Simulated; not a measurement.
What DFT gives for VAs

```
V As
1.0
     6.34046    0.00000    0.00000
     0.00000    5.85030    0.00000
     0.00000    0.00000    3.55237
V As
4 4
Cartesian
  1.2047 0.0585 0.8881
  5.1358 5.7918 2.6643
  4.3749 2.8666 2.6643
  1.9655 2.9837 0.8881
  3.6775 1.1701 0.8881
  2.6630 4.6802 2.6643
  0.5072 1.7551 2.6643
  5.8332 4.0952 0.8881
```

The numbers come from plane-wave PAW DFT: PBE, no spin polarisation, 420 eV, 6×6×10 Γ-centred k points, fermi-dirac occupations (width 0.1 eV). Nothing was relaxed.

Q: Which atom feels the largest force, and which way?

A: The largest is on V2 (and as large on other atoms): 0.37 eV/Å, components (0.15, 0.34, 0.00). It makes 19° with the line to a nearest neighbour, As7 at 2.49 Å, pointing towards it.

Q: Which element gives electrons and which takes them?

A: Bader charges in e: V +0.99, As -0.99. In the mean V gives up most and As takes most.

Q: What is the formation energy?

A: -0.46 eV an atom against the elements' usual phases (free molecules for gases, crystals otherwise, with no correction for O₂ or N₂), so it is bound against them; other compounds may still compete. Relaxing would lower it.

Q: Is there a gap?

A: It is a metal, with about 6.3 states/eV a cell as the mean within 0.25 eV of the Fermi level, mostly V d (90 %).

Q: What do density and ELF say about some of the short contacts?

A: V–As at 2.49 Å: least valence density 0.38 e/Å³ and ELF 0.21 there. These are pseudo-fields; inside the PAW spheres they differ from the all-electron ones.

Q: Is the cell too large or too small?

A: The pressure is -7.7 GPa (compression positive), so with the atoms held at these fractions the cell would first shrink. The principal stresses -9.9, -7.4, -5.9 GPa differ, so its shape would change too.

Origin: a known structure type with other elements, at an estimated volume, so it need not be a known compound. Caveats: no spin polarisation, so a magnetic state may lie lower.

The run behind this (8 atoms in its input) needed 2.7 min (wall time) on one thread (processor not recorded). The program was a development build.
